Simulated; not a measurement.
The elements of this relaxed trial crystal are hidden behind letters.

```
lattice vectors (Å)
   6.8582    0.0000    0.0000
  -3.4291    5.9394    0.0000
   0.0000    0.0000    2.7690
fractional positions
X 0.2469 0.0000 0.0000
X 0.7531 0.7531 0.0000
X 0.0000 0.2469 0.0000
Z 0.0000 0.5870 0.5000
Z 0.5870 0.0000 0.5000
Z 0.4130 0.4130 0.5000
Q 0.0000 0.0000 0.5000
```

Computed with DFT PBE, scalar-relativistic, plane waves, PAW. The final run on the 7-atom cell used 420 eV, a Γ-centred 6×6×12 mesh, 0.10 eV smearing and no spin polarisation.

```
Space group                               : P-62m (No. 189)
Conventional cell                         : a = 6.858 Å, c = 2.769 Å
Volume per atom                           : 16.11 Å³
Density                                   : 9.44 g/cm³
Energy over the elements                  : −0.20 eV/atom
Gap on the 6×6×12 mesh of the 7-atom cell : 0 eV (a metal)
```

Energies are uncorrected and count from the elements' standard states at the same level.

Question: X is a d-block element of period 6, Z is a p-block element of period 3 and Q is a p-block element of period 2. Which elements are they?

Answer: X = Ta, Z = Si, Q = N, so the formula is Ta3Si3N. Density times volume gives a mean mass of 9.44 × 16.11/1.6605 = 91.6 u per atom, and this set has 91.6 u. Ta has 2 N at 2.19 Å, 6 Si at 2.71–2.83 Å and 4 Ta at 2.77–2.93 Å; Si has 6 Ta at 2.71–2.83 Å, 2 Si at 2.77 Å and 1 N at 2.83 Å; N is surrounded by 6 Ta at 2.19 Å, 2 N at 2.77 Å and 3 Si at 2.83 Å. Other sets within the hints have nearly the same mass, so mass alone doesn't settle it; this one was computed.

These runs have no spin–orbit coupling, which can matter for Ta. A structure relaxed within its symmetry needn't be a true minimum. Another cell of the same search, in R3m, lies 180 meV/atom lower, so this cell isn't the stable form at this level.

Wall times with 7 atoms in the input, where recorded: PBE single point (2 runs), 17 s each; PBE cell relaxation (3 runs), 20 s to 1.7 min each. They ran on one thread of Intel Xeon Platinum 8259CL (Skylake/Cascade Lake). Launch command: `dft run input.yaml --threads 1 --pin off --max-ram 2560MiB --backend cpu --events-out ev --progress --plain --runs-dir out`. This isn't a like-for-like benchmark. The hosts were shared, so the times are rough. The program was a development build.
